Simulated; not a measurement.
Method: PBE, no spin polarisation; PAW, plane waves to 420 eV, 5×5×5 Γ-centred mesh, cold occupations (width 0.1094 eV), atoms fixed.

Computed maps in the lattice plane spanned by a (left to right, 5.70 Å, 17 points from zero) and b (bottom to top, 5.70 Å, 17 points from zero), 91° apart, at height 0.750 along c. The fields are smooth PAW ones with compensation charges, not the true ones near nuclei.

Valence density. Digits on a logarithmic scale: 0 up to 0.03 e/Å³, each further digit a factor of 1.6, 9 from 1.3 e/Å³ up:
```
79999768999842235
99999879999842246
99999868999742246
79999755787521235
67887643444210124
56765432222210013
68985321234432124
89997422468864225
99998423699996336
89997424899998435
68875224899998423
34442113699996312
12221002468864201
12222101234432001
33443212233210012
45665434565321123
67997656898631134
```

ELF. Ten even steps from '0' (0.02) to '9' (0.88):
```
54224317879830145
52112418858830144
52102416989820144
54224422788510134
33444421232000012
11112210000000000
57862100013320002
88897200389984005
97598301899998006
99898203997799205
68885003997799202
23321002899998100
00000000489983000
11111000002210001
34443100000000013
55444202565200134
55555315899620135
```

Q: The cell is KBiF2. Which atoms lie within 0.2 Å of this plane, and where (fractions of a and b)?

A: F at (0.54, 0.91), F at (0.09, 0.46), Bi at (0.14, 0.86), K at (0.62, 0.38). The whole cell:
```
F Bi K
1.0
     4.01393    4.05085    0.00000
     4.01393   -4.05085    0.00000
     3.50499    0.00000   -5.02428
F Bi K
4 2 2
Direct
  0.53800 0.90600 0.72600
  0.09400 0.46200 0.77400
  0.46200 0.09400 0.27400
  0.90600 0.53800 0.22600
  0.14470 0.85530 0.75000
  0.85530 0.14470 0.25000
  0.61660 0.38340 0.75000
  0.38340 0.61660 0.25000
```

Origin: a known structure type with other elements, at an estimated volume, so it need not be a known compound. Caveats: many states at the Fermi level without spin polarisation, so a magnetic state may lie lower; atoms or cell far from equilibrium.

The run behind this (8 atoms in its input) took 2.2 min (wall time) on one thread (processor not recorded). The program was a development build.
